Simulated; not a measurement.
Level of theory: DFT PBE, scalar-relativistic, plane waves, PAW. All cells share a 420 eV cutoff and Γ-centred k meshes spaced about 0.3 Å⁻¹ or finer (0.25 for metals, 2π included). These runs have no spin polarisation.

A search over trial structures of Zr2Te3Pd2 gave this relaxed cell.

```yaml
crystal:
  lattice:
    - [4.23655, 0.00000, 0.00000]
    - [-2.11827, 3.66896, 0.00000]
    - [0.00000, 0.00000, 10.60932]
  atoms:
    - { symbol: Zr, position: [0.33333, 0.66667, 0.14772] }
    - { symbol: Zr, position: [0.66667, 0.33333, 0.85228] }
    - { symbol: Te, position: [0.33333, 0.66667, 0.68701] }
    - { symbol: Te, position: [0.66667, 0.33333, 0.31299] }
    - { symbol: Te, position: [0.00000, 0.00000, 0.00000] }
    - { symbol: Pd, position: [0.66667, 0.33333, 0.57705] }
    - { symbol: Pd, position: [0.33333, 0.66667, 0.42295] }
```

Wave vectors count in units of this cell's reciprocal vectors.

Question: Is this structure dynamically stable?

Answer: No. The phonons on a 2×2×1 q mesh of the computed 7-atom cell go imaginary, to 57i cm⁻¹ at q = (0.00, -0.50, 0.00). (Phonon run: 12×12×4 k mesh, Gaussian smearing of 0.10 eV.) With atoms moved at random and symmetry off, it falls by 44 meV/atom into P2_1/m (No. 11). Conventional cell: a = 7.808 Å, b = 3.988 Å, c = 10.638 Å, β = 95.3°. Around Zr on its first site lie 5 Te at 2.95–3.07 Å, 1 Pd at 3.11 Å and 4 Zr at 3.37–3.38 Å; around Zr on its second site lie 5 Te at 2.87–2.97 Å, 1 Pd at 2.96 Å, 1 Te at 3.27 Å and 2 Zr at 3.38 Å; Te on its first site is surrounded by 3 Pd at 2.62–2.67 Å, 3 Zr at 2.87–2.95 Å and 1 Pd at 2.89 Å; around Pd on its first site lie 3 Te at 2.67–2.68 Å, 1 Pd at 2.88 Å, 1 Te at 2.89 Å, 1 Zr at 3.11 Å and 2 Pd at 3.35 Å; 3 more sites not described.

```yaml
crystal:
  lattice:
    - [7.80839, 0.00000, 0.00000]
    - [0.00000, 3.98787, 0.00000]
    - [-0.98962, 0.00000, 10.59163]
  atoms:
    - { symbol: Zr, position: [0.98971, 0.25000, 0.12657] }
    - { symbol: Zr, position: [0.34006, 0.75000, 0.15535] }
    - { symbol: Zr, position: [0.01029, 0.75000, 0.87343] }
    - { symbol: Zr, position: [0.65994, 0.25000, 0.84465] }
    - { symbol: Te, position: [0.92310, 0.25000, 0.67295] }
    - { symbol: Te, position: [0.45070, 0.75000, 0.69091] }
    - { symbol: Te, position: [0.07690, 0.75000, 0.32705] }
    - { symbol: Te, position: [0.54930, 0.25000, 0.30908] }
    - { symbol: Te, position: [0.27981, 0.25000, 0.95105] }
    - { symbol: Te, position: [0.72019, 0.75000, 0.04895] }
    - { symbol: Pd, position: [0.11946, 0.75000, 0.59992] }
    - { symbol: Pd, position: [0.60758, 0.25000, 0.56509] }
    - { symbol: Pd, position: [0.88054, 0.25000, 0.40008] }
    - { symbol: Pd, position: [0.39242, 0.75000, 0.43491] }
```

These runs have no spin–orbit coupling, which can matter for Te. Phonons of metals hang on the k mesh and the smearing.

Wall times, where recorded: PBE cell relaxation (2 runs, 7 to 14 atoms), 3.9 to 4 min each on 1 to 4 threads; PBE phonon run, 25 min on 3 threads. They ran on Intel Xeon at 2.7 GHz. Launch command of the longest: `dft run input.yaml --threads 3 --pin off --max-ram 7680MiB --backend cpu --events-out ev --progress --plain --runs-dir out`. Each time covers all that its run computed. The hosts were shared, and the program was a development build.
